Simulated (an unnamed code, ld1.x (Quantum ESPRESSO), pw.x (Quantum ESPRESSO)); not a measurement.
**From atom to crystal: TM potential for platinum (Pt)**

ld1.x (Quantum ESPRESSO) 7.5 input, shortened:

```
&input
   title='Pt', zed=78., rel=1, dft='PBESOL', iswitch=3,
   config='[Xe] 4f14 5d7 6s0 6p0'
 /
 &inputp
   pseudotype=2, tm=.true., lloc=1,
   nlcc=.true., new_core_ps=.true., rcore=1.10
 /
3
6S  1  0   0.00   0.00  1.85  1.85  0.0
5D  3  2   7.00   0.00  1.60  1.60  0.0
6P  2  1   0.00   0.00  2.25  2.25  0.0
 &test
   configts(1)='5d7 6s0 6p0'
 /
```

Crystal test: diamond Pt in pw.x 7.5, no spin, 8³ k-points, Fermi–Dirac smearing 0.01 Ry, cutoffs 85/340 Ry. The reference is all-electron LAPW (unnamed code) with the same functional, mesh and smearing; V0 and B0 come from Birch–Murnaghan fits to the pressures at five volumes. Errors are pseudo minus all-electron; Δ is the rms difference of the E(V) curves that follow from these fits, minima aligned, over ±6 % about the mean V0. Mesh and smearing are coarse, so the numbers serve the comparison and aren't converged zero-temperature values; the lattice is a test structure that the element need not adopt.

All-electron: a0 = 5.695 Å (V0 = 23.08 Å³/atom), B0 = 133.8 GPa.

**Question.** How far does the potential miss the all-electron equation of state?

**Answer.** mean pressure error (GPa): +10.49. The pressure does not cross zero within the volumes sampled, so no fit is given. This is a poor potential for the solid. Note: ghost state, extra bound levels that the all-electron valence spectrum of the same l lacks: s at -23.7 eV. A true bound ghost makes a file unfit for plane-wave use. Atomic configuration tests: 1 of 7 tests not solved or not reliable.

```csv
V (Å³/atom),P all-electron (GPa),P pseudo (GPa)
21.883,8.27,21.75
22.459,3.95,15.75
23.035,0.28,10.59
23.611,-2.84,6.16
24.187,-5.50,2.36
```

**Question.** At the middle volume, how do free energy and pressure move when the wave cutoff is lowered (ecutrho kept at four times it)?

**Answer.**

```
cutoff (Ry)  shift of F (meV/atom)  shift of P (GPa)
         38                 +232.1            -11.52
         51                  +33.1             +0.09
         68                  +11.9             -0.41
```

The 8 pw.x runs together took about 3.4 min on one core of a shared server CPU.
